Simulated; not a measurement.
Below is a relaxed structure of GeS2. The cell was found from a structure generator's guess, not taken from experiment.

Level of theory: DFT PBE+D3(BJ), scalar-relativistic, plane waves, PAW. Cutoff 420 eV, Γ-centred mesh, Gaussian smearing, no spin polarisation.

```xyz
6
Lattice="1.7281 -2.9837 0.0000 1.7281 2.9837 0.0000 0.0000 0.0000 10.5048" Properties=species:S:1:pos:R:3 pbc="T T T"
Ge    1.7281   -2.2416    2.6262
Ge    1.7281    2.2416    7.8786
S     1.7281    1.7022    4.1639
S     1.7281    1.7022    1.0885
S     1.7281   -1.7022    9.4163
S     1.7281   -1.7022    6.3410
```

Energies over the elements count from the elements' standard structures at the same level, with no fitted energy shifts.

Question: What space group does it have?

Answer: Cmcm (No. 63). Conventional cell: a = 3.456 Å, b = 5.967 Å, c = 10.505 Å. Around Ge lie 6 S at 2.50–2.54 Å; S is surrounded by 3 Ge at 2.50–2.54 Å and 2 S at 2.81 Å.

Question: How far does it lie from the elements in energy?

Answer: +0.04 eV/atom. The separate elements lie lower, so it is unstable against them.

Question: Is it a metal?

Answer: Yes, bands cross the Fermi level on the 12×12×4 mesh.

The last run used a 12×12×4 mesh (in the run's order of axes) for its 6-atom cell and Gaussian smearing of 0.10 eV. The k mesh leaves some 4 meV/atom of noise in the energy of each metallic cell. A structure relaxed within its symmetry needn't be a true minimum.

Wall time of the runs with 6 atoms in the input, where recorded: PBE+D3(BJ) single point, 13 s; PBE+D3(BJ) cell relaxation (2 runs), 5.2 to 5.7 min each. They ran on one thread of Intel Xeon at 2.5 GHz (Skylake/Cascade Lake). This isn't a like-for-like benchmark. The hosts were shared, so the times are rough. The program was a development build.
